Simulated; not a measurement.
Computed with DFT PBE, scalar-relativistic, plane waves, PAW. All cells share a 420 eV cutoff and Γ-centred k meshes spaced at most about 0.3 Å⁻¹ (about 0.25 or finer for metals, 2π included). No spin polarisation.

Temperature and zero-point effects are left out.

Compare these two cells of Ta4Ge3, each relaxed at this level.

A.

Space group I4/mcm (No. 140). a = 10.197 Å, b = 10.197 Å, c = 4.872 Å, α = 90.00°, β = 90.00°, γ = 90.00°
```csv
atom,site,symmetry,x,y,z
Ta,16k,m..,0.0845,0.2166,0.0000
Ge,8h,m.2m,0.8532,0.3532,0.0000
Ge,4a,422,0.0000,0.0000,0.7500
```

B.

Space group I-43d (No. 220). a = 7.849 Å, b = 7.849 Å, c = 7.849 Å, α = 90.00°, β = 90.00°, γ = 90.00°
```csv
atom,site,symmetry,x,y,z
Ta,16c,.3.,0.8297,0.1703,0.6703
Ge,12a,-4..,0.7500,0.1250,0.0000
```

**Question.** Which form is favoured at zero pressure, and by what margin per atom?

**Answer.** B is lower, by 48 meV/atom. A has space group I4/mcm (No. 140), 18.1 Å³/atom and no gap on its mesh; B has space group I-43d (No. 220), 17.3 Å³/atom and no gap. Counting Ge atoms around Ta (those within 1.25 times the shortest such distance or 1.15 times the sum of covalent radii), A and B both have Ta 6. A holds Ge–Ge chains (shortest 2.44 Å); in B the shortest Ge–Ge distance is 3.67 Å. The denser one is the lower, and pressure would at first widen the difference. Both come from invented guesses.

These runs have no spin–orbit coupling, which can matter for Ta. Cells relaxed within their symmetry can be saddle points.
